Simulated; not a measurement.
An input:

```yaml
crystal:
  lattice:
    - [5.5254198669, 0.0, 0.0]
    - [-2.7627099335, 4.7851539713, 0.0]
    - [0.0, 0.0, 9.0230106427]
  atoms:
    - { symbol: Cs, position: [0.3333333333, 0.6666666667, 0.25] }
    - { symbol: Cs, position: [0.6666666667, 0.3333333333, 0.75] }
hamiltonian:
  xc: pbesol
  pseudopotentials:
    kind: paw
    paw:
      Cs: "pseudopotentials/Cs.paw"
basis:
  ecutwfc: 420
  fft_grid_basis: typed
kpoints:
  mp_grid: { grid: [8, 8, 4], shift: [0, 0, 0] }
magnetization:
  spin_polarized: false
scf:
  occupations: { method: fermi_dirac, width: 0.1 }
  lower_state_search: "off"
output:
  stress: true
  write_density: true
  write_potential: true
  elf: true
  volumetric_format: npy
```

and its output:

```
Warning: the record states the generating functional pbe (its physics header spells it `PBE`), which answers neither for hamiltonian.xc's functional nor for the pbesol family's — results may be inconsistent (PPs are generated against a specific XC)
Engine: dft, aarch64-unknown-linux-gnu
Pseudopotentials: kind: paw
Pseudopotential: Cs, paw, valence charge 9, recommended cutoff 420 eV (normal) 
Functional definition: PBEsol
  exchange = pbesol_x
  correlation = pbesol_c
Crystal: 2 atoms, lattice volume = 238.568 Å³
Basis set: ecut = 420 eV, 4633 PW (Γ)
Bands: 13, of which v1, the nominal top of the filled ones, is band 9 counted from 1 (8 counted from 0)
Symmetry: 24 space group operations
Space group: P63/mmc (ITA 194), of the structure as read, at distance tolerance 6.2e-5 Å
k-points: 30 of 256
Non-local potential: Cs, projectors of the file, l = 0: 3, l = 1: 2, l = 2: 2, l = 3: 2
PAW form: soft (Blöchl's): semilocal exchange-correlation on the pseudo side does not see the compensation charge
PAW frozen core: Cs, regenerated for the run's functional, and the local potential with it (the file was generated under x = pbe(κ = 0.804, μ = 0.2195149727645171), c = pbe(β = 0.06672455060314922))
PAW one-centre angular grid: Cs, 194 points (default); XC on 64 Gauss nodes
Initial density: superposition of atomic densities (neutral atoms: chi_scale 0, normalization atom), corrected by the library's trained network
Initial wavefunctions: pseudopotential atomic-orbital guess
Functional: x = pbesol(κ = 0.804, μ = 0.12345679012345678), c = pbesol(β = 0.046)
SCF iter   1: F=—  HF=-11171.619185 eV  |F-HF|=—  |Δ(HF+E_count)|=         —  Δρ=4.29e-4  dr2=5.47e-4  ethr=1.77e-3  ⟨swp⟩=6.7  Hψ=2596  notcnv=0
SCF iter   2: F=—  HF=-11171.619587 eV  |F-HF|=—  |Δ(HF+E_count)|=   4.03e-4  Δρ=2.93e-4  dr2=3.02e-4  ethr=3.04e-6  ⟨swp⟩=2.7  Hψ=961  notcnv=0
SCF iter   3: F=—  HF=-11171.619776 eV  |F-HF|=—  |Δ(HF+E_count)|=   1.89e-4  Δρ=1.14e-4  dr2=7.47e-5  ethr=1.68e-6  ⟨swp⟩=2.2  Hψ=671  notcnv=0
SCF iter   4: F=—  HF=-11171.619833 eV  |F-HF|=—  |Δ(HF+E_count)|=   5.63e-5  Δρ=4.34e-5  dr2=2.18e-5  ethr=4.15e-7  ⟨swp⟩=1.6  Hψ=536  notcnv=0
SCF iter   5: F=—  HF=-11171.619835 eV  |F-HF|=—  |Δ(HF+E_count)|=   2.00e-6  Δρ=8.28e-6  dr2=1.09e-7  ethr=1.21e-7  ⟨swp⟩=1.4  Hψ=500  notcnv=0
SCF iter   6: F=-11171.619835 eV  HF=-11171.619835 eV  |F-HF|=5.55e-9  |Δ(HF+E_count)|=   2.82e-7  Δρ=1.78e-6  dr2=5.44e-9  ethr=5.56e-10  ⟨swp⟩=11.2  Hψ=3364  notcnv=0
SCF 1 converged in 6 iterations: F = -11171.619835 eV  dr2 = 5.44e-9
SCF converged after 6 iterations
Free energy (F): -11171.619835 eV
Harris-Foulkes:  -11171.619835 eV  (|F-HF|=5.55e-9)
Internal energy: -11171.538519 eV  (E = F + TS)
E sigma→0 (E₀):  -11171.579177 eV
Entropy (-TS):   -0.081316 eV (-40.658 meV/atom)
Fermi energy:    1.982275 eV
--- Per-component energies (eV) ---
  E_band       = -188.294907
  E_kinetic    = 281.608758
  E_local      = -803.749939  (includes V_loc(G=0)·N_el)
  E_nonlocal   = 62.519609
  E_hartree    = 281.592612
  E_xc         = -342.337648
  E_vxc        = -248.186875  (∫ρ·V_xc dr)
  E_paw        = -9967.131144  (= ΣΔE_a)
  E_vpaw       = -43.670651  (= ΣTr[D̂ρ^β])
  E_aug_tail   = -0.000003  (compensation charges beyond the density's cutoff)
  E_ewald      = -684.329085
  E_core_change = 0.288320  (= ΣΔE_core)
  E_smearing   = -0.081316  (= −TS)
  E_closure    = -0.000000  (closes the sum)
  Σ components = -11171.619835   (vs F -11171.619835, Δ=0.00e0)
--- Stress (GPa, compression-positive) ---
       -0.149540      -0.000000       0.000000
       -0.000000      -0.149540      -0.000000
        0.000000      -0.000000      -0.163335
  P = ⅓ Tr σ = -0.1541 GPa (-1.541 kbar)
--- Band table (eV; the first three rows and the last of 30) ---
  k-point 0: bands = ["-21.8698", "-21.8648", "-8.7118", "-8.6087", "-8.6087", "-8.5921", "-8.5921", "-8.5914", "0.3511", "1.9728", "2.7283", "4.3739", "4.3739"]
  k-point 1: bands = ["-21.8691", "-21.8655", "-8.6946", "-8.6096", "-8.6062", "-8.6062", "-8.5945", "-8.5945", "0.5076", "1.5491", "3.0823", "4.1533", "4.3416"]
  k-point 2: bands = ["-21.8673", "-21.8673", "-8.6526", "-8.6526", "-8.6004", "-8.6004", "-8.6004", "-8.6004", "0.9441", "0.9441", "3.6248", "3.6248", "4.3840"]
  k-point 29: bands = ["-21.8636", "-21.8636", "-8.6923", "-8.6923", "-8.6570", "-8.6570", "-8.6146", "-8.6146", "2.5773", "2.5773", "2.9225", "2.9225", "3.2213"]
```

Run time: the PBEsol equation of state behind this (2 atoms in its input) took 6.6 s on 2 threads (processor not recorded). The program was a development build.
